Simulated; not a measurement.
# NiPtF6: one geometry, two states

Aim: solve NiPtF6 (derived from a known structure by exchanging atoms) from each of its saved states, at one geometry and mesh, and see which is lowest and how they differ.

All numbers below are computed with an electronic-structure code (DFT, r2SCAN, with U_eff = 2.36 eV on Ni d, plane waves, PAW).

**1. The system as given**

Cell: a = 5.042 Å, b = 5.023 Å, c = 5.481 Å, α = 117.60°, β = 90.22°, γ = 120.32°. First neighbours, in Å: Pt1: 6 F at 1.82 to 1.95; Ni2: 6 F at 1.89 to 2.11; F3: 1 Pt at 1.93, 1 Ni at 2.04; F4: 1 Pt at 1.87, 1 Ni at 2.03; F5: 1 Ni at 1.93, 1 Pt at 1.93; F6: 1 Ni at 1.89, 1 Pt at 1.95; F7: 1 Pt at 1.82, 1 Ni at 2.11; F8: 1 Pt at 1.85, 1 Ni at 2.01.

Coordinates:

```xyz
8
Lattice="5.0423 -0.0085 -0.0167 -2.5285 4.3401 -0.0216 -0.0105 -2.9224 4.6371" Properties=species:S:1:pos:R:3 pbc="T T T"
Pt   -0.0128   -2.8919    4.6239
Ni    2.5797   -1.3853    2.2650
F    -1.0017    1.7011    3.4683
F     4.1182   -1.6462    3.5633
F     1.9298    0.0107    3.4245
F     3.5039   -0.1643    1.1491
F    -1.7070    3.2189    1.1092
F     0.5840    1.4181    1.0675
```

The states: A, no atom with a moment over 0.3 μB (no spin polarisation); B, Ni2 up (collinear spin). Each run reads its own saved solution as saved_state.

**2. Run from state A**

The input, input.yaml:

```yaml
crystal:
  lattice:
    - [5.042336, -0.008502, -0.016693]
    - [-2.528532, 4.340104, -0.02156]
    - [-0.01046, -2.922359, 4.637136]
  atoms:
    - { symbol: Pt, position: [0.002102, 0.005129, 0.997174] }
    - { symbol: Ni, position: [0.518665, 0.012027, 0.490378] }
    - { symbol: F, position: [0.253958, 0.899486, 0.753038] }
    - { symbol: F, position: [0.889759, 0.142442, 0.772285] }
    - { symbol: F, position: [0.637046, 0.504084, 0.743135] }
    - { symbol: F, position: [0.761999, 0.13276, 0.251159] }
    - { symbol: F, position: [0.116347, 0.906087, 0.24384] }
    - { symbol: F, position: [0.359418, 0.484831, 0.233747] }
kpoints:
  mp_grid: { grid: [4, 5, 4], shift: [0.5, 0.5, 0.5] }
magnetization:
  spin_polarized: false
scf:
  occupations: { method: fermi_dirac }
  lower_state_search: "off"
  max_iter: 200
hamiltonian:
  pseudopotentials: { kind: paw }
  xc: r2scan
  hubbard:
    projectors: all-electron-ortho-atomic
    sites: [{ species: Ni, l: d, u_eff: 2.36 }]
basis:
  ecutwfc: 500
  fft_grid_basis: typed
output:
  forces: true
  stress: true
  eigenvalues: true
  populations: true
  elf: true
  write_potential: true
  volumetric_format: npy
  dos:
    e_range: [-12, 8]
    de: 0.05
    projected: { site_lists: { F: [F], Ni: [Ni], Pt: [Pt] } }
  write_density: true
checkpoint:
  read: saved_state
```

Run with:

```bash
$ dft run input.yaml --threads 1 --pin off --max-ram 2560MiB --backend cpu --events-out ev --progress --plain --runs-dir out
```

Standard output (excerpt; [...] marks lines left out):

```text
Warning: RAYON_NUM_THREADS=1 ignored (pool sized by the plan → 1); use --threads N
Pt: projections on atomic orbitals take those of the free atom [Kr 4d10 4f14] 5s2 5p6 5d9 6s1, of charge +0.00 (hamiltonian.pseudopotentials.projection_atoms); the dataset's partial waves leave at most 9.1e-5 of an orbital's norm unspanned inside its sphere
Ni: projections on atomic orbitals take those of the free atom [Ne] 3s2 3p6 3d8 4s2, of charge +0.00 (hamiltonian.pseudopotentials.projection_atoms); the dataset's partial waves leave at most 1.6e-6 of an orbital's norm unspanned inside its sphere
F: projections on atomic orbitals take those of the free atom [He] 2s2 2p5, of charge +0.00 (hamiltonian.pseudopotentials.projection_atoms); the dataset's partial waves leave at most 1.6e-8 of an orbital's norm unspanned inside its sphere
[...]
Pseudopotentials: kind: paw
Pseudopotential: Pt, paw, valence charge 18, recommended cutoff 500 eV (meta_gga), Pt.paw
Pseudopotential: Ni, paw, valence charge 18, recommended cutoff 500 eV (meta_gga), Ni.paw
Pseudopotential: F, paw, valence charge 7, recommended cutoff 500 eV (meta_gga), F.paw
Functional definition: r2SCAN
[...]
Crystal: 8 atoms, lattice volume = 100.939 Å³
Basis set: ecut = 500 eV, 2553 PW (Γ), exchange–correlation on 160×160×160 points (64 copies of the dense FFT grid, shifted against one another)
[...]
k-points: 40 of 80 (time reversal used)
[...]
SCF iter   1: F=-23234.247553 eV  HF=-23232.702633 eV  |F-HF|=1.54e0  |Δ(HF+E_count)|=         —  Δρ=4.57e-2  dr2=1.34e-1  dr2_τ=7.22e-2  ethr=1.72e-4  ⟨swp⟩=1.7  Hψ=10150  notcnv=0
[...]
SCF iter  32: F=-23234.307158 eV  HF=-23234.307157 eV  |F-HF|=7.07e-8  |Δ(HF+E_count)|=   3.08e-8  Δρ=1.68e-5  dr2=5.81e-8  dr2_τ=8.46e-9  ethr=1.28e-10  ⟨swp⟩=13.4  Hψ=14174  notcnv=0
[...]
SCF converged after 32 iterations
Free energy (F): -23234.307158 eV
[...]
E sigma→0 (E₀):  -23234.214516 eV
Entropy (-TS):   -0.185283 eV (-23.160 meV/atom)
Fermi energy:    5.602128 eV
[...]
--- Forces (eV/Å), atoms counted from 1 ---
  atom   1  Pt    -1.13591828     0.01159963    -1.73041132
  atom   2  Ni    -0.62956306    -0.63280560     0.23016396
  atom   3  F      0.88990147     0.12333212    -0.71023877
  atom   4  F     -0.85645080     1.42105037    -1.34354828
  atom   5  F     -0.35786947    -0.73854444    -0.66178285
  atom   6  F     -0.61501435     0.03351353     0.21030765
  atom   7  F      1.88316416    -2.60545773     2.07668943
  atom   8  F      0.82159703     2.38689851     1.92852284
[...]
--- Stress (GPa, compression-positive) ---
        6.858635      -3.206427       7.530543
       -3.206728      10.481092      -3.209267
        7.530564      -3.209263       7.774912
  P = ⅓ Tr σ = 8.3715 GPa (83.715 kbar)
--- Band table (eV; the first three rows and the last of 40) ---
[...]
Occupation matrices written to <dir>
--- Löwdin populations: 8 sites ---
  site symbol       q [e]
     0     Pt     16.0249
     1     Ni     16.6960
     2      F      7.4989
     3      F      7.5212
     4      F      7.4899
     5      F      7.4880
     6      F      7.5023
     7      F      7.4812
  spilling = 0.003816 (of n_electrons = 78.000000)
```

It took 2.8 min on 1 thread of AMD EPYC 7R43 (Zen 3), shared host; peak memory 0.87 GiB.

**3. What state A looks like**

States per cell by energy window, from dos.tsv and pdos.tsv (tetrahedra; eV from the Fermi level):

```
from    to  total    F p  Ni d  Pt d
-8.0  -7.0   5.43   3.63  0.14  1.44
-7.0  -6.0   6.68   5.31  0.28  0.94
-6.0  -5.0   4.95   4.25  0.52  0.11
-5.0  -4.0  11.26  10.48  0.52  0.16
-4.0  -3.0   3.20   2.93  0.18  0.05
-3.0  -2.0   4.73   0.86  3.48  0.37
-2.0  -1.0   7.09   2.42  1.71  2.84
-1.0   0.0   2.05   0.41  1.39  0.20
 0.0   1.0   1.95   0.33  1.42  0.13
 1.0   2.0   0.26   0.09  0.01  0.14
 2.0   3.0   2.33   0.83  0.11  1.21
 3.0   4.0   1.40   0.53  0.06  0.72
 4.0   5.0   0.00   0.00  0.00  0.00
```

By element, from the tables in the log (a charge is positive for electrons lost): Löwdin charges also hold the electrons that the projection spills.

```
element  atoms  Löwdin charge (e)
     Pt      1              +1.98
     Ni      1              +1.30
      F      6     -0.52 to -0.48
```

The Löwdin projection spills 0.4 % of the electrons and depends on the orbitals chosen; where it disagrees with Bader's partition, neither is an observable.

Eigenvalues of the corrected shells' occupation matrices:

```
atom  shell  spin               eigenvalues
 Ni2      d  each  0.37 0.80 0.99 1.00 1.00
```

**4. State B: the run**

input.yaml, as its differences from that of step 2:

```diff
@@ -17,3 +17,3 @@
 magnetization:
-  spin_polarized: false
+  spin_polarized: true
 scf:
```

Run with:

```bash
$ dft run input.yaml --threads 1 --pin off --max-ram 2560MiB --backend cpu --events-out ev --progress --plain --runs-dir out
```

Standard output (excerpt; [...] marks lines left out):

```text
Warning: RAYON_NUM_THREADS=1 ignored (pool sized by the plan → 1); use --threads N
Pt: projections on atomic orbitals take those of the free atom [Kr 4d10 4f14] 5s2 5p6 5d9 6s1, of charge +0.00 (hamiltonian.pseudopotentials.projection_atoms); the dataset's partial waves leave at most 9.1e-5 of an orbital's norm unspanned inside its sphere
Ni: projections on atomic orbitals take those of the free atom [Ne] 3s2 3p6 3d8 4s2, of charge +0.00 (hamiltonian.pseudopotentials.projection_atoms); the dataset's partial waves leave at most 1.6e-6 of an orbital's norm unspanned inside its sphere
F: projections on atomic orbitals take those of the free atom [He] 2s2 2p5, of charge +0.00 (hamiltonian.pseudopotentials.projection_atoms); the dataset's partial waves leave at most 1.6e-8 of an orbital's norm unspanned inside its sphere
band count auto-derived: 49 (N_el = 78.0; filled up to band 39; 47 by the electrons, moments and atoms)
[...]
  atom   3  F      0.40022388    -0.23669262    -0.28539954
  atom   4  F     -1.09729971     1.52924260    -1.64114747
  atom   5  F     -0.55746890    -0.09025517    -0.07189131
  atom   6  F     -0.00009252     0.49821086    -0.37755520
  atom   7  F      2.14765027    -2.67514871     2.23703666
  atom   8  F      0.86267930     1.80896058     1.47917837
[...]
--- Stress (GPa, compression-positive) ---
        5.212105      -2.872868       4.684171
       -2.871729      13.840610      -2.652664
        4.684403      -2.652254       8.494555
  P = ⅓ Tr σ = 9.1824 GPa (91.824 kbar)
--- Band table (eV; the first three rows and the last of 80) ---
[...]
Occupation matrices written to <dir>
--- Löwdin populations: 8 sites ---
  site symbol       q [e]    m [muB]
     0     Pt     16.0062     0.0357
     1     Ni     16.5365     1.7771
     2      F      7.5250     0.0229
     3      F      7.5349     0.0300
     4      F      7.5332     0.0376
     5      F      7.5259     0.0381
     6      F      7.5143     0.0262
     7      F      7.5118     0.0246
  spilling = 0.004002 (of n_electrons = 78.000000)
```

Wall time 2.8 min (1 thread of AMD EPYC 7R43 (Zen 3), shared host); peak memory 1 GiB.

**5. State B: levels and charges**

States per cell by energy window, from dos.tsv and pdos.tsv (tetrahedra; eV from the Fermi level):

```
 from    to  total    up  down    F p  Ni d  Pt d
-10.0  -9.0   2.56  1.72  0.83   1.55  0.16  0.70
 -9.0  -8.0   3.44  1.28  2.17   2.46  0.17  0.50
 -8.0  -7.0   7.21  4.18  3.03   4.44  0.52  2.12
 -7.0  -6.0   5.10  2.14  2.97   4.33  0.37  0.28
 -6.0  -5.0   6.26  3.41  2.85   4.82  1.16  0.19
 -5.0  -4.0  11.58  5.42  6.15  10.50  0.82  0.15
 -4.0  -3.0   5.53  4.84  0.69   2.33  2.96  0.18
 -3.0  -2.0   2.32  0.02  2.31   0.52  1.72  0.07
 -2.0  -1.0   6.00  3.00  3.00   2.57  0.24  3.08
 -1.0   0.0   0.00  0.00  0.00   0.00  0.00  0.00
  0.0   1.0   0.00  0.00  0.00   0.00  0.00  0.00
  1.0   2.0   2.13  0.95  1.18   0.64  0.25  1.08
  2.0   3.0   2.68  1.05  1.64   0.68  0.88  0.94
  3.0   4.0   1.18  0.00  1.18   0.28  0.66  0.21
  4.0   5.0   0.04  0.03  0.01   0.00  0.00  0.00
```

On the mesh the valence top lies at -1.34 eV and the conduction bottom at 1.25 eV on this scale.

Gathered by element (positive charge: electrons given up): Löwdin charges also hold the electrons that the projection spills.

```
element  atoms  Löwdin charge (e)  sphere moment, size (μB)
     Pt      1              +1.99                      0.03
     Ni      1              +1.46                      1.72
      F      6     -0.54 to -0.51              0.02 to 0.03
```

The Löwdin projection spills 0.4 % of the electrons and depends on the orbitals chosen; where it disagrees with Bader's partition, neither is an observable.

Eigenvalues of the corrected shells' occupation matrices:

```
atom  shell  spin               eigenvalues
 Ni2      d    up  0.99 0.99 1.00 1.00 1.00
 Ni2      d  down  0.09 0.10 0.99 1.00 1.00
```

The main site moments: Ni2 up.

**6. Comparison**

```
state  free energy (meV/atom)  largest site moment (μB)  size of the net moment (μB/cell)  gap (eV)  pressure (GPa)  largest force (eV/Å)  SCF cycles
    A                   327.4                         –                                 –     metal             8.4                  3.83          32
    B                     0.0                      1.72                              2.00      2.59             9.2                  4.10          10
```

State B lies lowest, 327.4 meV per atom under state A. They differ in kind: A is a metal, B is gapped. Spin-orbit coupling, left out here, can change that for 5d elements. The atoms are far from rest (forces to 4.1 eV/Å), so order and character hold for this geometry alone. At the same volume their pressures differ by 0.8 GPa, the state with the larger moments having the higher pressure, so it wants the larger volume. Not all runs allow spin: where it is off, the gap in energy is mostly the cost of forbidding moments, not two ends of one search.

Keep in mind: the k mesh is coarse for a cell without a gap; gaps of Fe, Co and Ni magnets can come out low on these datasets.
